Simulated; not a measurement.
Input

```yaml
crystal:
  lattice:
    - [5.1144520529, 0.0, 0.0]
    - [-2.5572260265, 4.4292454043, 0.0]
    - [0.0, 0.0, 8.4343253476]
  atoms:
    - { symbol: Rb, position: [0.3333333333, 0.6666666667, 0.25] }
    - { symbol: Rb, position: [0.6666666667, 0.3333333333, 0.75] }
hamiltonian:
  xc: revpbe
  pseudopotentials:
    kind: paw
    paw:
      Rb: "pseudopotentials/Rb.paw"
basis:
  ecutwfc: 420
  fft_grid_basis: typed
kpoints:
  mp_grid: { grid: [8, 8, 4], shift: [0, 0, 0] }
magnetization:
  spin_polarized: false
scf:
  occupations: { method: fermi_dirac, width: 0.1 }
  lower_state_search: "off"
output:
  stress: true
```

Output

```
Engine: dft, x86_64-unknown-linux-gnu
Pseudopotentials: kind: paw
Pseudopotential: Rb, paw, valence charge 9, recommended cutoff 420 eV (normal) 
Functional definition: revPBE
  parameter kappa = 1.245
  parameter beta = 0.06672455060314922
  exchange = pbe_x(kappa = kappa, mu = beta*pi^2/3)
  correlation = pbe_c(beta = beta)
Crystal: 2 atoms, lattice volume = 191.064 Å³
Basis set: ecut = 420 eV, 3779 PW (Γ)
Bands: 13, of which v1, the nominal top of the filled ones, is band 9 counted from 1 (8 counted from 0)
Symmetry: 24 space group operations
Space group: P63/mmc (ITA 194), of the structure as read, at distance tolerance 5.8e-5 Å
k-points: 30 of 256
Non-local potential: Rb, projectors of the file, l = 0: 3, l = 1: 2, l = 2: 2
PAW form: soft (Blöchl's): semilocal exchange-correlation on the pseudo side does not see the compensation charge
PAW frozen core: Rb, regenerated for the run's functional, and the local potential with it (the file was generated under x = pbe(κ = 0.804, μ = 0.2195149727645171), c = pbe(β = 0.06672455060314922))
PAW one-centre angular grid: Rb, 110 points (default); XC on 64 Gauss nodes
Initial density: superposition of atomic densities (neutral atoms: chi_scale 0, normalization atom), corrected by the library's trained network
Initial wavefunctions: pseudopotential atomic-orbital guess
Functional: x = revpbe(κ = 1.245, μ = 0.2195149727645171), c = pbe(β = 0.06672455060314922)
SCF iter   1: F=—  HF=-6544.418464 eV  |F-HF|=—  |Δ(HF+E_count)|=         —  Δρ=7.81e-4  dr2=1.07e-3  ethr=1.77e-3  ⟨swp⟩=7.5  Hψ=2607  notcnv=0
SCF iter   2: F=—  HF=-6544.419854 eV  |F-HF|=—  |Δ(HF+E_count)|=   1.39e-3  Δρ=5.69e-4  dr2=5.95e-4  ethr=5.92e-6  ⟨swp⟩=2.5  Hψ=905  notcnv=0
SCF iter   3: F=—  HF=-6544.420218 eV  |F-HF|=—  |Δ(HF+E_count)|=   3.63e-4  Δρ=1.83e-4  dr2=8.60e-5  ethr=3.31e-6  ⟨swp⟩=1.9  Hψ=430  notcnv=0
SCF iter   4: F=—  HF=-6544.420193 eV  |F-HF|=—  |Δ(HF+E_count)|=   2.46e-5  Δρ=1.49e-4  dr2=4.88e-5  ethr=4.78e-7  ⟨swp⟩=1.5  Hψ=414  notcnv=0
SCF iter   5: F=—  HF=-6544.420206 eV  |F-HF|=—  |Δ(HF+E_count)|=   1.29e-5  Δρ=2.32e-5  dr2=2.52e-6  ethr=2.71e-7  ⟨swp⟩=1.8  Hψ=425  notcnv=0
SCF iter   6: F=—  HF=-6544.420207 eV  |F-HF|=—  |Δ(HF+E_count)|=   1.20e-6  Δρ=9.45e-6  dr2=1.82e-7  ethr=1.40e-8  ⟨swp⟩=2.9  Hψ=706  notcnv=0
SCF iter   7: F=-6544.420207 eV  HF=-6544.420207 eV  |F-HF|=2.27e-8  |Δ(HF+E_count)|=   1.65e-7  Δρ=3.96e-6  dr2=1.93e-8  ethr=5.56e-10  ⟨swp⟩=4.6  Hψ=1384  notcnv=0
SCF 1 converged in 7 iterations: F = -6544.420207 eV  dr2 = 1.93e-8
SCF converged after 7 iterations
Free energy (F): -6544.420207 eV
Harris-Foulkes:  -6544.420207 eV  (|F-HF|=2.27e-8)
Internal energy: -6544.360710 eV  (E = F + TS)
E sigma→0 (E₀):  -6544.390459 eV
Entropy (-TS):   -0.059498 eV (-29.749 meV/atom)
Fermi energy:    1.837571 eV
--- Per-component energies (eV) ---
  E_band       = -240.644042
  E_kinetic    = 381.724124
  E_local      = -1436.491221  (includes V_loc(G=0)·N_el)
  E_nonlocal   = 345.448581
  E_hartree    = 406.045093
  E_xc         = -259.520825
  E_vxc        = -270.621960  (∫ρ·V_xc dr)
  E_paw        = -5244.577040  (= ΣΔE_a)
  E_vpaw       = -72.791542  (= ΣTr[D̂ρ^β])
  E_aug_tail   = -0.000001  (compensation charges beyond the density's cutoff)
  E_ewald      = -736.894782
  E_core_change = -0.094639  (= ΣΔE_core)
  E_smearing   = -0.059498  (= −TS)
  E_closure    = -0.000000  (closes the sum)
  Σ components = -6544.420207   (vs F -6544.420207, Δ=0.00e0)
--- Stress (GPa, compression-positive) ---
        0.133162      -0.000000      -0.000000
       -0.000000       0.133162      -0.000000
       -0.000000      -0.000000       0.078307
  P = ⅓ Tr σ = 0.1149 GPa (1.149 kbar)
```

Timing: the revPBE equation of state behind this (2 atoms in its input) took 1.9 s (wall time) on 2 threads of Intel Xeon Platinum 8259CL (Skylake/Cascade Lake). The host was shared with other jobs. The program was a development build.
